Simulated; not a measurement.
How far is PAW off for SrBr2?

```
Sr Br
1.0
     0.00000    3.72590    3.72590
     3.72590    0.00000    3.72590
     3.72590    3.72590    0.00000
Sr Br
1 2
Direct
  0.00000 0.00000 0.00000
  0.25000 0.25000 0.25000
  0.75000 0.75000 0.75000
```

Atom numbers follow the list: Sr1, Br2, Br3.

The cell was built from the fluorite type and relaxed in the same program, and has space group Fm-3m; it needn't be a known or the stable phase.

Levels of theory: DFT, PBE, PAW with the program's default frozen-core files, scalar-relativistic; DFT, PBE, all-electron LAPW, scalar-relativistic.

For PAW: a Γ-centred 8×8×8 k mesh, Fermi–Dirac smearing of 0.05 eV, cutoff 420 eV, no spin polarisation. LAPW targets a basis error of 1 meV/atom. The runs share mesh, smearing and spin set-up. Plane-wave (PAW) pressures include the program's estimate of the Pulay term.

Stress and pressure are positive in compression.

Levels count from the top of the valence band.

PAW results:

| quantity | PAW |
| --- | --- |
| pressure (GPa) | 0.01 |
| band gap (eV) | 4.136 |
| highest filled level at X (eV) | 0.000 |
| lowest empty level at X (eV) | 4.528 |
| highest filled level at U (eV) | -0.118 |
| lowest empty level at U (eV) | 5.025 |
| highest filled level at Γ (eV) | -0.405 |
| lowest empty level at Γ (eV) | 4.136 |

Problem. What does full-potential LAPW give for the same quantities?

Solution. 
```tsv
quantity	LAPW
pressure (GPa)	0.00
band gap (eV)	4.136
highest filled level at X (eV)	0.000
lowest empty level at X (eV)	4.531
highest filled level at U (eV)	-0.117
lowest empty level at U (eV)	5.028
highest filled level at Γ (eV)	-0.405
lowest empty level at Γ (eV)	4.136
```

Two timed runs behind this (inputs of 3 atoms) took 11 s of wall time each, on one thread (processor not recorded). The program was a development build.
